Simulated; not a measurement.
Computed with an electronic-structure code, DFT PBE, scalar-relativistic, plane waves, PAW. All cells share a 420 eV cutoff and Γ-centred k meshes spaced at most about 0.3 Å⁻¹ (2π included). No spin polarisation.

All energies are static (0 K, no zero-point motion).

Compare these two cells of ZnCd₂Te₃, each relaxed at this level.

A. Space group P3m1 (No. 156), trigonal, a = 4.571 Å, c = 11.257 Å. Zn is surrounded by 4 Te at 2.68–2.76 Å; around Cd on its first site lie 4 Te at 2.84–2.86 Å; around Cd on its second site lie 4 Te at 2.83–2.85 Å; Te on its first site has 4 Cd at 2.84–2.85 Å; around Te on its second site lie 1 Zn at 2.68 Å and 3 Cd at 2.83 Å; 1 more site not described.

B. Space group P6_3mc (No. 186), hexagonal, a = 4.565 Å, c = 22.606 Å. Around Zn lie 4 Te at 2.69–2.76 Å; around Cd on its first site lie 4 Te at 2.84–2.85 Å; Cd on its second site has 4 Te at 2.84–2.86 Å; Te on its first site is surrounded by 4 Cd at 2.84–2.85 Å; Te on its second site has 1 Zn at 2.69 Å and 3 Cd at 2.84 Å; 1 more site not described.

Question: Which form is favoured at zero pressure, and by what margin per atom?

Answer: A is lower, by 5 meV/atom. A has Zn and Cd ordered on zinc blende sites, space group P3m1 (No. 156), 34.0 Å³/atom and a gap of 0.58 eV on its mesh; B has Zn and Cd ordered on wurtzite sites, space group P6_3mc (No. 186), 34.0 Å³/atom and a gap of 0.60 eV. Both come from invented guesses.

Spin–orbit coupling, which can matter for Te, is left out. Kohn–Sham gaps at this level usually fall short of measured ones. The missing spin–orbit coupling can work the other way here. Cells relaxed within their symmetry can be saddle points.
